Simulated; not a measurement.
YZn$_{5}$ in the program, settings compared

input.yaml:

```yaml
crystal:
  lattice:
    - [2.67300541, 4.55917012, -0.02354199]
    - [-2.63184493, 4.53540615, 0.07769036]
    - [-0.08555468, 0.02642074, 4.36183299]
  atoms:
    - { symbol: Zn, position: [0.561695, 0.487099, 0.549015] }
    - { symbol: Zn, position: [0.554855, 0.93417, 0.471643] }
    - { symbol: Zn, position: [0.922083, 0.481406, 0.473114] }
    - { symbol: Zn, position: [0.266703, 0.343597, 0.914643] }
    - { symbol: Zn, position: [0.721607, 0.660013, 0.035252] }
    - { symbol: "Y", position: [0.005332, 0.929774, 0.969881] }
kpoints:
  mp_grid: { grid: [4, 4, 4], shift: [0.0, 0.0, 0.0] }
magnetization:
  spin_polarized: false
scf:
  occupations: { method: fermi_dirac }
hamiltonian:
  pseudopotentials: { kind: paw }
  xc: r2scan
basis:
  ecutwfc: 500
output:
  forces: true
  stress: true
  eigenvalues: true
```

Run with:

```bash
dft run input.yaml --threads 1 --pin off --max-ram 2560MiB --backend cpu --events-out ev --progress --plain --runs-dir out
```

Origin of the cell: a known structure type with other elements, at an estimated volume, so it need not be a known compound.

The smearing width isn't typed, so it takes its default of 0.1 eV.

Output of this run (shortened):

```
SCF iter   1: F=—  HF=-20485.990196 eV  Δρ=1.89e-2  dr2=2.79e-1  dr2_τ=2.54e-2
SCF iter   2: F=—  HF=-20485.989551 eV  Δρ=2.99e-3  dr2=2.50e-2  dr2_τ=1.27e-3  defer=5
SCF iter   3: F=—  HF=-20485.978962 eV  Δρ=3.94e-3  dr2=2.53e-2  dr2_τ=1.51e-4  defer=5
SCF iter   4: F=—  HF=-20485.974466 eV  Δρ=1.40e-3  dr2=4.67e-3  dr2_τ=3.78e-5  defer=5
SCF iter   5: F=—  HF=-20485.974323 eV  Δρ=1.12e-3  dr2=1.09e-3  dr2_τ=9.36e-6  defer=5
SCF iter   6: F=—  HF=-20485.973864 eV  Δρ=2.45e-4  dr2=1.18e-4  dr2_τ=9.62e-7  defer=5
SCF iter   7: F=—  HF=-20485.973899 eV  Δρ=7.70e-5  dr2=9.13e-6  dr2_τ=1.52e-7  defer=5
SCF iter   8: F=—  HF=-20485.973905 eV  Δρ=6.36e-5  dr2=3.78e-6  dr2_τ=5.45e-8  defer=5
SCF iter   9: F=—  HF=-20485.973905 eV  Δρ=3.35e-5  dr2=1.30e-6  dr2_τ=2.06e-8  defer=5
SCF iter  10: F=—  HF=-20485.973905 eV  Δρ=1.20e-5  dr2=2.37e-7  dr2_τ=1.55e-9  defer=5
SCF iter  11: F=-20485.973905 eV  HF=-20485.973905 eV  Δρ=3.80e-6  dr2=2.49e-8  dr2_τ=1.59e-10
SCF 1 converged in 11 iterations: F = -20485.973905 eV  dr2 = 2.49e-8
SCF converged after 11 iterations
Free energy (F): -20485.973905 eV
Harris-Foulkes:  -20485.973905 eV  (|F-HF|=8.82e-9)
Internal energy: -20485.899677 eV  (E = F + TS)
E sigma→0 (E₀):  -20485.936791 eV
Entropy (-TS):   -0.074228 eV (-12.371 meV/atom)
Fermi energy:    10.895068 eV
--- Per-component energies (eV) ---
  E_band       = 75.448186
  E_kinetic    = 965.646765
  E_local      = -9542.917876  (includes V_loc(G=0)·N_el)
  E_nonlocal   = 3111.567376
  E_hartree    = 4033.713227
  E_xc         = -797.211948
  E_vxc        = -505.157402  (∫ρ·V_xc dr)
  E_paw        = -12061.935665  (= ΣΔE_a)
  E_vpaw       = -2050.214382  (= ΣTr[D̂ρ^β])
  E_aug_tail   = -0.000236  (compensation charges beyond the density's cutoff)
  E_vtau       = 29.105177  (kinetic-family band-sum trace: ∫τ·v_τ [+ j·A + Jᵃ·Aᵃ] dr)
  E_ewald      = -6193.694273
  E_core_change = -1.067047  (= ΣΔE_core)
  E_smearing   = -0.074228  (= −TS)
  Σ components = -20485.973905   (vs F -20485.973905, Δ=0.00e0)
--- Forces (eV/Å), atoms counted from 1 ---
  atom   1  Zn    -3.206306    -7.898469     1.176914
  atom   2  Zn    -3.719390     1.476927     0.756785
  atom   3  Zn     7.416844     6.068473     0.767912
  atom   4  Zn     1.720201    -0.134298     0.362256
  atom   5  Zn    -1.120205    -2.629997    -3.170894
  atom   6  Y     -1.091146     3.117352     0.107003
  max |Σ_I F_I| component: 2.44e-5 eV/Å
--- Stress (GPa, compression-positive) ---
       12.030236       4.161905       1.933605
        4.161905      23.575797      -2.829507
        1.933605      -2.829507       5.405570
  P = ⅓ Tr σ = 13.6705 GPa (136.705 kbar)
```

The same input was run again with these changes:

1. `scf.lower_state_search` default → light; `hamiltonian.xc` r2scan → lda
2. `kpoints.mp_grid.grid` [4, 4, 4] → [5, 5, 5]; `scf.convergence.dr2_threshold` default → 1.0e-11
3. `crystal.symmetry` default → { detect: false }; `basis.ecutrho_ratio` default → 6; typed moments: none
4. `basis.xc_grid` default → 3; `scf.occupations.method` fermi_dirac → gaussian; `scf.occupations.width` default → 0.05

| run | end | SCF iterations | P (GPa) | max force component (eV/Å) | moment (μB) | ΔE(σ→0) (meV/atom) |
| --- | --- | --- | --- | --- | --- | --- |
| base | converged | 11 | 13.67 | 7.898 | – | 0 |
| 1 | converged | 10 | 8.66 | 7.450 | – | – |
| 2 | converged | 18 | 13.65 | 7.923 | – | -3.88 |
| 3 | converged | 11 | 13.67 | 7.899 | – | -0.08 |
| 4 | converged | 11 | 13.63 | 7.900 | – | 0.90 |

Energies are compared only where functional, datasets, charge and starting cell are the same.

Caveats of the base run: no moments, though an odd count or open d shells may carry them; the given cell is far from equilibrium, with atoms too close or a volume far off; the k mesh is coarse if the cell is a metal.

The base run ran for 38 s on 1 thread of Intel(R) Xeon(R) Platinum 8488C (Sapphire Rapids), on a shared host, peak memory 0.67 GiB, from the program's own first density.
